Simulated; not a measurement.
Computed with an electronic-structure code, DFT PBE, scalar-relativistic, plane waves, PAW. All cells share a 420 eV cutoff and Γ-centred k meshes spaced at most about 0.3 Å⁻¹ (about 0.25 or finer for metals, 2π included). No spin polarisation.

These are static total energies at zero pressure.

Question: Order these relaxed structures of Ge2Sb by energy, lowest first, with the energy over the lowest of them.
A.

```
Ge Sb
1.0
     3.95414    0.00000    0.00000
     0.00000    3.95414    0.00000
     0.00000    0.00000    4.71931
Ge Sb
2 1
Direct
  0.00000 0.50000 0.50000
  0.50000 0.00000 0.50000
  0.00000 0.00000 0.00000
```

B.

```
Ge Sb
1.0
     3.28682    0.00000    0.00000
    -1.64341    2.84647    0.00000
     0.00000    0.00000    7.27614
Ge Sb
2 1
Cartesian
  0.0000 1.8976 4.6583
  1.6434 0.9488 2.6179
  0.0000 0.0000 0.0000
```

C.

```
Ge Sb
1.0
     3.17121   -2.78469    0.00000
     3.17121    2.78469    0.00000
     0.00000    0.00000    8.45629
Ge Sb
4 2
Cartesian
  4.9976 -0.8782 6.3422
  1.3449 0.8782 2.1141
  1.3449 -0.8782 6.3422
  4.9976 0.8782 2.1141
  3.1712 0.0000 0.0000
  3.1712 0.0000 4.2281
```

D.

```
Ge Sb
1.0
     4.03021    0.00000    0.00000
    -2.01511    3.49026    0.00000
     0.00000    0.00000    4.91703
Ge Sb
2 1
Direct
  0.33333 0.66667 0.85492
  0.66667 0.33333 0.14508
  0.00000 0.00000 0.50000
```

E.

```
Ge Sb
1.0
     3.08085    0.00000    0.00000
    -1.54042    2.66809    0.00000
     0.00000    0.00000    8.46399
Ge Sb
2 1
Direct
  0.00000 0.00000 0.65813
  0.00000 0.00000 0.34187
  0.00000 0.00000 0.00000
```

Answer: D (0 meV/atom), C (99 meV/atom), A (115 meV/atom), E (127 meV/atom), B (158 meV/atom). Forms: D P-3m1; C Cmcm; A P4/mmm; E P6/mmm; B P-3m1. Counting all near atoms (for each partner element, those within 1.25 times its shortest distance or 1.15 times the sum of covalent radii, where it is the nearest in units of that sum or under 1.3; a plus sign parts groups by distance over the sum of covalent radii; the shortest distance is added where it exceeds 1.18 times the sum of covalent radii): D has Ge 6, Sb 6; C has Ge 7, Sb 8; A has Ge 8, Sb 8 from 3.1 Å; E has Ge 2+6, Sb 8; B has Ge 12, Sb 12 from 3.2 Å. Origin: A, B, D and E, invented; C, invented, then shaken at random and relaxed again. Shaken at random and relaxed again, A falls into C, 16 meV/atom lower, so it is a saddle point or a shallow minimum. Even the lowest of the cells shown lies +0.18 eV/atom against the elements.

For metals, differences of a few meV/atom aren't resolved. These runs have no spin–orbit coupling, which can matter for Sb. Cells without such a test can be saddle points. Some candidate types were left out of the draw beforehand, so a known form may be missing.
